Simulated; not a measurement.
**Ge3N polymorphs, one row open**

Computed with an electronic-structure code, DFT PBE, scalar-relativistic, plane waves, PAW. Settings: cutoff 420 eV, Γ-centred meshes spaced at most about 0.3 Å⁻¹, and about 0.25 Å⁻¹ or finer for metals (2π included), Gaussian smearing. No spin polarisation.

Temperature and zero-point effects are left out. Rows are sorted by volume; energies count from the lowest form computed. Coordination counts Ge atoms around N (those within 1.25 times the shortest such distance or 1.15 times the sum of covalent radii, 1.27 where that leaves under three; the shortest distance is added where it exceeds 1.18 times the sum of covalent radii). The table shows 5 of 8 forms computed.

| row | form | source | atoms | coordination | V (Å³/atom) | gap on mesh (eV) | ΔE (meV/atom) |
| --- | --- | --- | --- | --- | --- | --- | --- |
| 1 | Cu3Au (L1_2) type, Pm-3m | invented | 4 | N 12 from 2.8 Å | 15.8 | 0 | 698 |
| 2 | P6_3/mcm | invented | 8 | N 6 | 16.3 | 0 | 298 |
| 3 | R32 | invented | 4 | N 6 from 2.3 Å | 16.7 | 0 | ? |
| 4 | P-4m2 | invented | 4 | N 4 | 17.9 | 0 | 0 |
| 5 | R-3m | invented | 4 | N 6 from 2.3 Å | 19.9 | 0 | 520 |

The cell of row 3:

```cif
data_structure
_symmetry_space_group_name_H-M 'R32:H'
_symmetry_Int_Tables_number 155
_cell_length_a 5.2838
_cell_length_b 5.2838
_cell_length_c 8.2759
_cell_angle_alpha 90.000
_cell_angle_beta 90.000
_cell_angle_gamma 120.000
_cell_volume 200.10
loop_
_atom_site_label
_atom_site_type_symbol
_atom_site_symmetry_multiplicity
_atom_site_Wyckoff_symbol
_atom_site_fract_x
_atom_site_fract_y
_atom_site_fract_z
_atom_site_occupancy
Ge1 Ge 9 e 0.33333 0.35161 0.16667 1
N1 N 3 a 0.00000 0.00000 0.00000 1
```

Q: How far above the lowest form does the open row lie?

A: 0.33 eV/atom, which puts it above row 2 and below row 5. Counting Ge atoms around N, row 3 has N 6 from 2.3 Å and the lowest form (row 4) has N 4. The lowest form (row 4) holds Ge–Ge nets (shortest 2.43 Å); in row 3 the shortest Ge–Ge distance is 2.76 Å, near bonding range too.

An observed structure of this formula, if there is one, may be missing.

In P-4m2, R32, R-3m, Pm-3m an odd number of electrons in the primitive cell allows no gap without spin; a larger cell or a magnetic state could open one. Even the lowest of the cells shown lies +0.41 eV/atom against the elements. Cells relaxed within their symmetry can be saddle points. Some candidate types were left out of the draw beforehand, so a known form may be missing.
